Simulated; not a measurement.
Level of theory: DFT PBE, scalar-relativistic, plane waves, PAW. Settings: cutoff 420 eV, Γ-centred meshes spaced at most about 0.3 Å⁻¹ (2π included), Gaussian smearing. No spin polarisation.

These are static total energies at zero pressure.

Compare these two cells of Sn2PbO3, each relaxed at this level.

A.

```cif
data_structure
_symmetry_space_group_name_H-M 'C2/m'
_symmetry_Int_Tables_number 12
_cell_length_a 16.6252
_cell_length_b 5.5483
_cell_length_c 5.2582
_cell_angle_alpha 90.000
_cell_angle_beta 90.921
_cell_angle_gamma 90.000
_cell_volume 484.96
loop_
_atom_site_label
_atom_site_type_symbol
_atom_site_symmetry_multiplicity
_atom_site_Wyckoff_symbol
_atom_site_fract_x
_atom_site_fract_y
_atom_site_fract_z
_atom_site_occupancy
Sn1 Sn 4 i 0.75416 0.50000 0.21484 1
Sn2 Sn 4 i 0.91627 0.00000 0.20363 1
Pb1 Pb 4 i 0.58380 0.00000 0.25049 1
O1 O 8 j 0.66858 0.25524 0.01081 1
O2 O 4 g 0.00000 0.23974 0.00000 1
```

B.

```cif
data_structure
_symmetry_space_group_name_H-M 'P4/nmm:1'
_symmetry_Int_Tables_number 129
_cell_length_a 3.9228
_cell_length_b 3.9228
_cell_length_c 15.8884
_cell_angle_alpha 90.000
_cell_angle_beta 90.000
_cell_angle_gamma 90.000
_cell_volume 244.50
loop_
_atom_site_label
_atom_site_type_symbol
_atom_site_symmetry_multiplicity
_atom_site_Wyckoff_symbol
_atom_site_fract_x
_atom_site_fract_y
_atom_site_fract_z
_atom_site_occupancy
Sn1 Sn 2 c 0.00000 0.50000 0.75480 1
Sn2 Sn 2 c 0.50000 0.00000 0.92821 1
Pb1 Pb 2 c 0.50000 0.00000 0.60485 1
O1 O 4 f 0.50000 0.50000 0.68331 1
O2 O 2 a 0.50000 0.50000 0.00000 1
```

Problem. Which arrangement of the elements on these sites is preferred, and by what margin?

Solution. A is lower, by 21 meV/atom. The two share one framework of sites and differ in which element sits where. A has space group C2/m (No. 12), 20.2 Å³/atom and a gap of 0.97 eV on its mesh; B has space group P4/nmm (No. 129), 20.4 Å³/atom and a gap of 0.85 eV. Counting O atoms around Pb and Sn (those within 1.25 times the shortest such distance or 1.15 times the sum of covalent radii, 1.27 where that leaves under three), A and B both have Sn 4, Pb 4. In A, around Sn on its first site lie 4 O at 2.23–2.26 Å; Pb has 4 O at 2.37–2.39 Å; O on a site of symmetry 1 has 3 Sn at 2.23–2.26 Å, 1 Pb at 2.37 Å and 4 O at 2.71–2.83 Å; 2 more sites not described. In B, Sn on its first site has 4 O at 2.27 Å; around Pb lie 4 O at 2.32 Å; O on a site of symmetry 2mm has 2 Sn at 2.27 Å, 2 Pb at 2.32 Å and 4 O at 2.77 Å; 2 more sites not described. Both come from invented guesses. Shaken at random and relaxed again, A came back.

No dispersion correction is applied, so the spacing and binding between layers, chains or molecules are poorly described (C2/m, P4/nmm), and this can change margins and order among such cells. These runs have no spin–orbit coupling, which can matter for Pb. Kohn–Sham gaps at this level usually fall short of measured ones. The missing spin–orbit coupling can work the other way here. Cells without such a test can be saddle points.
